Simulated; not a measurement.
**Cl started on a P site in zincblende InP, 64 atoms, charge +2**

All numbers come from an electronic-structure code (PAW, plane waves, no spin–orbit coupling) at the single k point (¼, ¼, ¼) without its symmetry partners. The atoms were relaxed with PBEsol in a fixed cell; other functionals are single points on those atoms unless said otherwise. The valence top and gap of the host come from its small cell on a dense mesh, with the band extrema sought between the mesh points, lined up by the mean potential, PBEsol gap 0.57 eV, HSE06 gap 1.44 eV, r²SCAN gap 1.11 eV. The charge correction uses an assumed dielectric constant of 12.5.

Relaxed structure:

```
CELL_PARAMETERS angstrom
11.75602 0.00000 0.00000
0.00000 11.75602 0.00000
0.00000 0.00000 11.75602
ATOMIC_POSITIONS crystal
In 0.00042 0.00079 0.00097
In 0.00066 0.00124 0.49945
In 0.00076 0.49958 0.00116
In 0.00220 0.50024 0.50023
In 0.49895 0.00124 0.00103
In 0.49981 0.00260 0.50037
In 0.49998 0.50031 0.00261
In 0.48616 0.48683 0.48647
In 0.24962 0.25003 0.00049
In 0.24891 0.24935 0.49933
In 0.24925 0.75077 0.00141
In 0.24747 0.74979 0.50030
In 0.75042 0.24944 0.00152
In 0.74931 0.24793 0.50032
In 0.75015 0.75059 0.00352
In 0.76520 0.76556 0.48564
In 0.24963 0.00056 0.25010
In 0.24914 0.00147 0.75083
In 0.24884 0.49925 0.24912
In 0.24770 0.50031 0.74990
In 0.75032 0.00134 0.24967
In 0.75036 0.00335 0.75080
In 0.74957 0.50027 0.24807
In 0.76587 0.48514 0.76606
In 0.00002 0.25009 0.25002
In 0.00104 0.24962 0.75086
In 0.00092 0.75089 0.24966
In 0.00309 0.75078 0.75065
In 0.49890 0.24932 0.24933
In 0.49995 0.24821 0.74981
In 0.49979 0.75010 0.24805
In 0.48493 0.76592 0.76573
P 0.12492 0.12534 0.12537
P 0.12466 0.12514 0.62507
P 0.12465 0.62519 0.12516
P 0.12451 0.62505 0.62521
P 0.62463 0.12505 0.12518
P 0.62471 0.12488 0.62525
P 0.62467 0.62513 0.12517
P 0.37444 0.37484 0.12505
P 0.37336 0.37382 0.62742
P 0.37461 0.87540 0.12510
P 0.37315 0.87623 0.62228
P 0.87489 0.37509 0.12509
P 0.87586 0.37362 0.62223
P 0.87534 0.87578 0.12588
P 0.87625 0.87669 0.62875
P 0.37445 0.12515 0.37489
P 0.37464 0.12525 0.87516
P 0.37314 0.62753 0.37357
P 0.37341 0.62231 0.87628
P 0.87479 0.12520 0.37501
P 0.87549 0.12582 0.87590
P 0.87585 0.62229 0.37382
P 0.87631 0.62890 0.87672
P 0.12476 0.37486 0.37483
P 0.12475 0.37509 0.87531
P 0.12468 0.87534 0.37511
P 0.12548 0.87582 0.87589
P 0.62706 0.37372 0.37373
P 0.62201 0.37372 0.87632
P 0.62187 0.87624 0.37387
P 0.62832 0.87669 0.87676
Cl 0.62230 0.62305 0.62252
```

Chemical potentials μ are those of reference phases of the elements at zero temperature by the same functional (the usual solids, diamond for C, grey Sn, and the molecules H2, N2, O2, F2, Cl2, Br2 and S8).

```csv
functional,E(defect) − E(host) − Σ nμ + q·E_VBM (eV),monopole (eV),alignment (eV),formation energy at E_F = VBM (eV),moment (μB),"wall time, shared host"
PBEsol,-1.43,0.56,-0.14,-1.01,0 (no spin),46 s on NVIDIA H100 (relaxation)
HSE06,-2.02,0.56,-0.12,-1.58,0 (no spin),100 s on NVIDIA H100
r²SCAN,-1.66,0.56,-0.13,-1.23,0 (no spin),35 s on NVIDIA H100
```

How does the monopole term follow by hand for this cubic cell?

q²·α·e²/(4πε₀)/(2εL) with the Madelung constant α = 2.837 and e²/4πε₀ = 14.40 eV·Å: 4 × 2.837 × 14.40 / (2 × 12.5 × 11.756) = 0.56 eV.

HSE06 one-electron levels near the gap (the ten most localised at most), from the host's valence top, not corrected for the charge's images:

| level (eV) | spin | filling | atoms sharing it | element of the atom with most weight |
| --- | --- | --- | --- | --- |
| -0.21 | both | 2.00 | 44.9 | spread |
| -0.21 | both | 2.00 | 44.9 | spread |

r²SCAN one-electron levels near the gap (the ten most localised at most), from the host's valence top, not corrected for the charge's images:

| level (eV) | spin | filling | atoms sharing it | element of the atom with most weight |
| --- | --- | --- | --- | --- |
| -0.18 | both | 2.00 | 44.6 | spread |
| -0.18 | both | 2.00 | 44.6 | spread |

All elements are taken at their own reference at once; growth conditions shift these energies, within the limits that competing phases set.

One k point and a cell of this size can leave errors of several tenths of an eV in such numbers.
